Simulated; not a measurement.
Theory: DFT PBE, scalar-relativistic, plane waves, PAW. All cells share a 420 eV cutoff and Γ-centred k meshes spaced at most about 0.3 Å⁻¹ (about 0.25 or finer for metals, 2π included). No spin polarisation.

All energies are static (0 K, no zero-point motion).

Problem. Which of these relaxed structures of HfSnGeAu3 is the lowest in energy?
A.

```xyz
6
Lattice="4.5445 0.0000 0.0000 -2.2722 3.9356 0.0000 0.0000 0.0000 8.2809" Properties=species:S:1:pos:R:3 pbc="T T T"
Hf    0.0000    0.0000    4.4812
Sn    2.2722    1.3119    2.3401
Ge    2.2722    1.3119    7.3243
Au    0.0000    0.0000    1.5916
Au    0.0000    2.6238    3.7451
Au    0.0000    0.0000    7.1502
```

B.

```xyz
6
Lattice="5.5720 0.0000 0.0000 -2.7860 4.8255 0.0000 0.0000 0.0000 4.7798" Properties=species:S:1:pos:R:3 pbc="T T T"
Hf    0.0000    0.0000    0.0000
Sn    2.7860    1.6085    0.0000
Ge    0.0000    3.2170    0.0000
Au    1.3968    4.0234    2.3899
Au   -1.3968    4.0234    2.3899
Au    0.0000    1.6041    2.3899
```

C.

```xyz
6
Lattice="5.5178 0.0000 0.0000 -2.7589 4.7785 0.0000 0.0000 0.0000 4.9471" Properties=species:S:1:pos:R:3 pbc="T T T"
Hf    0.0000    0.0000    0.0000
Sn    0.0000    3.1857    0.0000
Ge    2.7589    1.5928    0.0000
Au    1.3932    3.9900    2.4735
Au   -1.3932    3.9900    2.4735
Au    0.0000    1.5770    2.4735
```

Solution. B. The next of these, C, lies 46 meV/atom higher. Forms: B P-6m2; C P-6m2; A P3m1. Counting Au, Hf or Sn atoms around Ge (for each partner element, those within 1.25 times its shortest distance or 1.15 times the sum of covalent radii, where it is the nearest in units of that sum or under 1.3; a plus sign parts groups by distance over the sum of covalent radii): B has Ge 12; C has Ge 3+3; A has Ge 3+1. All come from invented guesses.

For metals, differences of a few meV/atom aren't resolved. Spin–orbit coupling, which can matter for Au and Hf, is left out. Cells relaxed within their symmetry can be saddle points. Some types were kept out of the candidates beforehand, so the set may lack a known form.
